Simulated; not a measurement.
**LaZn (CsCl-type structure)**

**The experiment.** The Crystallography Open Database holds a cell as deposited of cubic LaZn (space group Pm-3m), temperature not stated (1963): a = 3.750 Å, 26.37 Å³/atom.

Computed with an electronic-structure code (plane waves, PAW, 500 eV cutoff): r²SCAN, scalar-relativistic, no spin polarisation, 10×10×10 k-mesh, Gaussian smearing of 0.05 eV; PAW files: the program's generated set soft_2.

```
La Zn
1.0
     3.75441    0.00000    0.00000
     0.00000    3.75441    0.00000
     0.00000    0.00000    3.75441
La Zn
1 1
Direct
  0.00000 0.00000 0.00000
  0.50000 0.50000 0.50000
```

The start was a prototype's sites filled with these elements; the Crystallography Open Database holds the compound in this structure.

The cell above was scaled in volume, its shape and atoms being fixed by the lattice's symmetry. Energies are counted from the cell above.

Cell and atoms are those of this level's equilibrium.

```csv
V (Å³/atom),ΔE (meV/atom),P from the stress (GPa)
25.402,6.93,2.18
25.931,1.66,1.04
26.460,0.00,0.00
26.990,1.63,-0.94
27.519,6.23,-1.79
28.313,18.07,-2.93
```

Problem. Do the energies and the pressures agree? Compare −ΔE/ΔV between neighbouring points (1 meV/Å³ = 0.1602 GPa) with the mean of their pressures.

Solution. 
```tsv
interval (Å³/atom)	−ΔE/ΔV (GPa)	mean P (GPa)
25.40 to 25.93	1.6	1.6
25.93 to 26.46	0.5	0.5
26.46 to 26.99	-0.5	-0.5
26.99 to 27.52	-1.4	-1.4
27.52 to 28.31	-2.4	-2.4
```
They differ by 0.03 GPa at most.

Problem. What do the two routes give for V0, B0 and B0′?

Solution. A third-order Birch–Murnaghan fit of the energies: V0 = 26.45 Å³/atom, B0 = 50 GPa, B0′ = 4.1. A polynomial of P in ln V, with B = −dP/d ln V at P = 0: V0 = 26.46 Å³/atom, B0 = 49 GPa, B0′ = 3.9.

B0·V0 = 49.7 GPa × 26.45 Å³ = 8.20 eV/atom sets the scale: near the minimum ΔE ≈ ½ B0 V0 x², with x = V/V0 − 1, and a pressure of 0.5 GPa squeezes the volume by about 1 %. At the ends of the curve: x = −4.0 % predicts 6.5 meV/atom and the run gives 6.9; x = +7.0 % predicts 20.3 meV/atom and the run gives 18.1. The lopsidedness is anharmonic: atoms resist being pushed together more than being pulled apart.

**Comparison.** The computed cell (3.754 Å, 26.46 Å³/atom) differs from the database's by +0.4 % in volume, about +0.1 % in length. Agreement this close is partly luck: the calculation is for a static lattice, the crystal has zero-point motion and thermal expansion, roughly 0.9 to 2.4 % in volume at 300 K (room temperature assumed) by Grüneisen's rule, γ·3k_BT/(B0·V0) with γ of 1 to 2.5.

No spin–orbit coupling, a notable omission for heavy elements. The run is a metal.

Run times: 6 of the runs behind this (r2SCAN single point; inputs of 2 atoms) took 7.7 to 29 s of wall time each (median 8.2 s), on 2 threads of Arm Neoverse N1. Launch command: `dft run input.yaml --threads 2 --pin off --max-ram 2662MiB --backend cpu --events-out ev --progress --plain --runs-dir out`. The hosts were shared with other jobs. The program was a development build.
